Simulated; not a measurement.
**A sheet of Nb2NF2 under strain**

A free-standing layer, 5 atoms in a cell of 3.252 × 3.252 Å at 120° (terminated MXene, fcc type), 4.68 Å between its outer nuclei, built from a prototype, its stability not tested in these runs. The program: PBE+D3(BJ), PAW, 420 eV, 12×12×1 mesh. It is strained by x per cent equally along both axes, atoms relaxed; y is the tensile stress along x per length. The small cell can't ripple, as a free sheet would under compression.

| x (%) | y (N/m) | vacuum level over E_F (eV) |
| --- | --- | --- |
| -4.0 | -11.60 | 3.83 |
| -2.0 | -5.37 | 3.84 |
| 0.0 | 0.01 | 3.91 |
| 2.0 | ? | ? |
| 4.0 | 5.53 | 4.05 |
| 7.0 | 11.25 | 4.09 |

Q: Fit y = c1 x + c2 x² to the other rows, give the stiffness, and predict the missing row.

A: Least squares on the rows shown. y = 2.325 x − 0.1182 x². The stiffness C11 + C12 is 100 c1 = 233 N/m. With a term in x³ added, the coefficient of x becomes 1.859, 20 % less, which shows how far this figure hangs on the form. At x = 2.0 the fit asked for gives 4.18 N/m. The run gave 3.33 N/m, so the fit is 0.85 N/m too high, within the rms miss on the fitted rows (0.93 N/m): the form describes this series only roughly.

In the withheld run the vacuum level lies 3.97 eV over E_F. Spin polarisation was left out, and a magnetic state may lie lower.

Wall time of the runs with 5 atoms in the input, where recorded: PBE+D3(BJ) relaxation (5 runs), 48 to 70 s each; PBE+D3(BJ) cell relaxation, 69 s. They ran on one thread (processor not recorded). Each time covers all that its run computed. The program was a development build.
